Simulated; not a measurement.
**BIr: the effect of target pressure**

Crystal: BIr.

```
CELL_PARAMETERS angstrom
2.73593 0.00000 0.00000
0.00000 2.73593 0.00000
0.00000 0.00000 2.73593
ATOMIC_POSITIONS crystal
B 0.50000 0.50000 0.50000
Ir 0.00000 0.00000 0.00000
```

The cell was built by a generator and needn't be a form met in nature.

Alike in all runs:

| Quantity | Value |
| --- | --- |
| Program | unnamed code |
| Task | relaxation of cell and atoms |
| Functional | PBEsol |
| Potentials or basis | built-in PAW |
| Cutoff | 420 eV (not typed: the program's choice for these potentials) |
| k mesh | 10 × 10 × 10 |
| Occupations | fermi-dirac, width 0.05 eV |
| Spin | no spin polarisation |

Each run relaxes the cell or the atoms first.

```tsv
target pressure	relaxed volume (Å³/atom)
0 GPa	10.00
2 GPa	9.94
5 GPa	9.87
10 GPa	?
20 GPa	9.52
30 GPa	9.33
```

Question: What does the run with target pressure 10 GPa give?

Answer: Relaxed volume 9.74 Å³/atom.

Worked out: In Murnaghan's law V^(-B') rises as a straight line in P. The other rows fit best with B' = 4.5, V0 = 10.00 Å³/atom and B0 = 369 GPa, which gives 9.74 Å³/atom at 10 GPa, against the run's 9.74.

Caveats: the plane-wave basis is chosen anew once the cell has moved, so the energies of steps on either side of that aren't comparable; the PAW data sets come from PBE, with cores solved anew for the run's functional, which leaves a small shift of forces and pressure.

Timing: 6 timed runs behind this (PBEsol cell relaxation; inputs of 2 atoms) took 2.8 to 3.5 s of wall time each (median 3 s), on 2 threads of Arm Neoverse V2. Launch command: `dft run input.yaml --threads 2 --pin off --max-ram 5632MiB --backend cpu --events-out ev --progress --plain --runs-dir out`. The hosts were shared, so the times are rough. The program was a development build.
